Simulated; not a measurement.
This Sm₂PbW structure is the end of a relaxation. The cell was found from a structure generator's guess, not taken from experiment.

All numbers below come from an electronic-structure code, DFT PBE, scalar-relativistic, plane waves, PAW, and for the lanthanide a 4f-in-core norm-conserving potential. Cutoff 690 eV, Γ-centred mesh, Gaussian smearing, no spin polarisation.

```
Sm Pb W
1.0
     5.83885    0.00000    0.00000
     0.00000    5.83885    0.00000
     0.00000    0.00000    3.12852
Sm Pb W
2 1 1
Direct
  0.50000 0.00000 0.50000
  0.00000 0.50000 0.50000
  0.00000 0.00000 0.00000
  0.50000 0.50000 0.50000
```

The zero of energy is the elements' standard structures at the same level; no fitted shifts are applied.

Problem. Find its symmetry and describe it.

Solution. P4/mmm (No. 123). Conventional cell: a = 5.839 Å, c = 3.129 Å. Sm is surrounded by 2 W at 2.92 Å, 2 Sm at 3.13 Å, 4 Pb at 3.31 Å and 4 Sm at 4.13 Å; Pb is surrounded by 2 Pb at 3.13 Å and 8 Sm at 3.31 Å; W is surrounded by 4 Sm at 2.92 Å and 2 W at 3.13 Å.

Problem. What is its formation energy per atom?

Solution. +0.67 eV/atom. A positive value: parting into the elements would lower its energy.

Problem. Is it a metal?

Solution. Yes, bands cross the Fermi level on the 8×8×14 mesh.

The last run used an 8×8×14 mesh (in the run's order of axes) for its 4-atom cell and Gaussian smearing of 0.10 eV. These runs have no spin–orbit coupling, which can matter for Pb and W. The cell is a metal run without spin; a magnetic state may lie lower. Symmetry constrained the relaxation, so the result can be a saddle point. Another cell of Sm2PbW relaxed alike, in P4/mmm, lies 0.44 eV/atom lower, so this cell isn't the stable form at this level.

The lanthanide is trivalent by construction, without f bands, f moments or other valences. The reference runs of the other elements, and any phases without the lanthanide, used 420 eV, which shifts energies against them by under 10 meV/atom. The lanthanide's reference is the lowest of its hcp, dhcp and fcc cells.

Wall time of the runs with 4 atoms in the input, where recorded: PBE single point, 8.7 s; PBE cell relaxation (4 runs), 42 s to 7.7 min each. They ran on one thread of Arm Neoverse V1. Launch command: `dft run input.yaml --threads 1 --pin off --max-ram 2560MiB --backend cpu --events-out ev --progress --plain --runs-dir out`. The times give a sense of scale, and aren't a controlled comparison. The hosts were shared with other jobs. The program was a development build.
